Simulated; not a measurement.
Two states of CoF2

```
Co F
1.0
     4.86509    0.00000    0.00000
     0.00000    4.86509    0.00000
     0.00000    0.00000    3.19808
Co F
2 4
Direct
  0.00000 0.00000 0.00000
  0.50000 0.50000 0.50000
  0.30400 0.30400 0.00000
  0.69600 0.69600 0.00000
  0.80400 0.19600 0.50000
  0.19600 0.80400 0.50000
```

Level: PBE; 420 eV; 5×5×7 Γ-centred mesh; fermi-dirac occupations (width 0.1 eV); the program, fixed geometry.

State A: Co1 up, Co2 down (collinear spin). State B: Co1 up, Co2 up (collinear spin).

**Question.** Compare the two self-consistent states.

**Answer.** State A is lower by 8.0 meV an atom at zero smearing.

| state | free energy (meV/atom) | largest moment in a small sphere (μB) | net moment (μB/cell) | gap on mesh (eV) | pressure (GPa) | largest force (eV/Å) |
| --- | --- | --- | --- | --- | --- | --- |
| A | 0.0 | 2.55 | 0.00 | 0.57 | -4.2 | 0.00 |
| B | 7.9 | 2.60 | 6.00 | 0.43 | -4.0 | 0.01 |

Origin: a known structure type with other elements, at an estimated volume, so it need not be a known compound. Caveats: gaps of Fe, Co and Ni magnets come out low on these datasets; an odd or shifted mesh can miss the band edges, so this level's true gap may be smaller.

Of two timed runs behind this (inputs of 6 atoms), the shorter needed 36 s of wall time and the longer 43 s, on one thread (processor not recorded). The program was a development build.
